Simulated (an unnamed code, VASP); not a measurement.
## Two plane-wave programs on Zr2O

```xyz
6
Lattice="0.0000 3.8115 3.8115 3.8115 0.0000 3.8115 3.8115 3.8115 0.0000" Properties=species:S:1:pos:R:3 pbc="T T T"
Zr    2.8586    4.7643    2.8586
Zr    2.8586    2.8586    4.7643
Zr    4.7643    2.8586    2.8586
Zr    4.7643    4.7643    4.7643
O     1.9057    1.9057    1.9057
O     0.0000    0.0000    0.0000
```

Change from the starting cell: species swapped into the PrMg2 type (Fd-3m, No. 227).

Alike in both runs: task single point; functional PBE; k mesh 4 × 4 × 4; occupations gaussian, width 0.1 eV; no spin polarisation.

|  | VASP | unnamed code |
| --- | --- | --- |
| version | VASP 6.6.1 | unnamed code |
| potentials or method | VASP PAW PBE potentials, release 64 (Zr_sv, O) | scalar-relativistic, plane waves, PAW |
| plane-wave cutoff (eV) | 520 | 420 |
| valence electrons in the cell | 60 | 60 |

|  | VASP | unnamed code | unnamed code less VASP |
| --- | --- | --- | --- |
| gap on the k mesh at the Fermi level (eV) | none | none | - |
| pressure (GPa) | 3.8 | 3.7 | -0.10 |

A gap of «none» marks a metal or a gap that the smearing closes. The functional is the same, so the differences come from potentials, cutoffs and numerics.

Run times:

- unnamed code: 1.6 s of wall time on 1 thread of an Intel Xeon Platinum 8488C (Sapphire Rapids), started by `dft run input.yaml --threads 1 --pin off --max-ram 2560MiB --backend cpu --events-out ev --progress --plain --runs-dir out`.

Each run was timed once on a shared host, so it is rough. A time includes anything else that the run computed. The unnamed code was a development build. These times show the scale of the cost.
